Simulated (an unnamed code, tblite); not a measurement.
# CdHgS$_{2}$ with GFN2-xTB from a Python script

These are simulated results from tblite 0.8.0, not measurements. The cell was built from a prototype and was relaxed with r2SCAN in plane waves (unnamed code). It may be hypothetical. All runs are without spin polarisation.

Space group P-4m2 (No. 115), tetragonal; conventional cell a = 4.181 Å, c = 5.884 Å, 25.71 Å³ an atom. Around Cd lie 4 S at 2.54 Å; around S lie 2 Cd at 2.54 Å and 2 Hg at 2.57 Å; around Hg lie 4 S at 2.57 Å.

tblite solves periodic systems at the zone centre alone, so the script builds a cluster of 2×2×2 conventional cells (32 atoms), which folds in a coarse mesh of k points.

run.py reads:

```python
import json
from ase import Atoms
from ase.build import make_supercell
from ase.units import Bohr, GPa, Hartree
from tblite.interface import Calculator

atoms = Atoms(['Cd', 'S', 'Hg', 'S'],
              cell=[[4.18085448, 0.0, 0.0], [0.0, 4.18085448, 0.0], [0.0, 0.0, 5.88429734]],
              scaled_positions=[[0.0, 0.0, 0.0], [0.0, 0.5, 0.246559481], [0.5, 0.5, 0.5], [0.5, 0.0, 0.753440519]],
              pbc=True)
cluster = make_supercell(atoms, [[2, 0, 0], [0, 2, 0], [0, 0, 2]])
calc = Calculator('GFN2-xTB', cluster.numbers, cluster.positions / Bohr, lattice=cluster.cell[:] / Bohr, periodic=cluster.pbc)
calc.set('temperature', 0.02 / Hartree)
calc.set('max-iter', 150)
res = calc.singlepoint()
levels = res.get('orbital-energies') * Hartree
nv = round(res.get('orbital-occupations').sum() / 2)
cells = len(cluster) // len(atoms)
out = {'energy_per_cell': res.get('energy') * Hartree / cells, 'homo': levels[nv - 1], 'lumo': levels[nv],
       'stress': (-res.get('virial') * Hartree / cluster.get_volume() / GPa).tolist(), 'charges': res.get('charges')[:len(atoms)].tolist(), 'electrons': 2 * nv / cells}
json.dump(out, open('results.json', 'w'))
for key, value in out.items():
    print(key, value)
```

Command: `python run.py`.

The log:

```
------------------------------------------------------------
  cycle        total energy    energy error   density error
------------------------------------------------------------
      1     -60.72876462070  -6.0846611E+01   4.7524075E-01
      2     -64.13962145945  -3.4108568E+00   3.5475293E-01
      3     -64.18370748659  -4.4086027E-02   1.5478576E-01
      4     -64.18776396841  -4.0564818E-03   5.0916425E-02
      5     -64.18888508147  -1.1211131E-03   2.4985482E-02
      6     -64.18845558520   4.2949628E-04   1.0969528E-02
      7     -64.18795652509   4.9906011E-04   7.6092930E-03
      8     -64.18928000171  -1.3234766E-03   4.5868401E-03
      9     -64.18985758982  -5.7758811E-04   1.4344830E-03
     10     -64.18986349431  -5.9044857E-06   9.8152718E-04
     11     -64.18986413610  -6.4179495E-07   9.8892407E-05
     12     -64.18986424280  -1.0669240E-07   8.0724831E-05
     13     -64.18986429181  -4.9008278E-08   2.8022050E-05
     14     -64.18986430853  -1.6722623E-08   1.2200948E-05
------------------------------------------------------------

energy_per_cell -218.33689706888825
homo -9.464536557415716
lumo -9.464536266060064
stress [[6.7569369630275204, -1.8007828710409856e-06, -5.357807170884928e-07], [-1.8007828709721193e-06, 6.7569306913885, -3.749210647665454e-06], [-5.357807173685513e-07, -3.749210647763872e-06, 5.121286659390705]]
charges [0.28482908135890195, -0.3591485621343685, 0.4333405589957723, -0.35908756882159054]
electrons 16.0
```

The cycle table is in hartree for the whole cluster, and the lines after it are in eV (the energy for one cell). The printed stress is in GPa and positive in compression, and the pressure is its mean diagonal.

GFN2-xTB gives no gap at the points read. On the same cell, plane-wave PBE (unnamed code, 6×6×4 k points and the special points) gives a gap of 0.27 eV and r2SCAN a gap of 0.62 eV; on shared hosts these took about 11 and 28 core-seconds on the 4-atom cell. Spin-orbit coupling, left out in all these runs, can cut or reorder the gap by tenths of an eV, up to about 1 eV with Pb or Bi.

The same script was run on cells scaled at fixed shape and fractional coordinates:

| volume (Å³/atom) | energy (meV/atom) | pressure (GPa, positive in compression) | gap (eV) |
| --- | --- | --- | --- |
| 22.63 | 164.4 | 10.25 | 0.14 |
| 24.17 | 71.9 | 8.90 | 0.00 |
| 25.71 | 0.0 | 6.21 | 0.00 |
| 27.26 | -44.7 | 3.41 | 0.00 |
| 28.80 | -68.1 | 1.47 | 0.00 |

The minimum lies beyond the largest of these volumes.

xTB was fitted mostly to molecules, and a small cluster samples few k points, so gaps, pressures and kinks along a curve can be far from a solid's.

Spin-orbit coupling is left out; in compounds of Pb, Bi, Tl or Hg it can lower a gap by up to about 1 eV, split its edges or invert the bands.
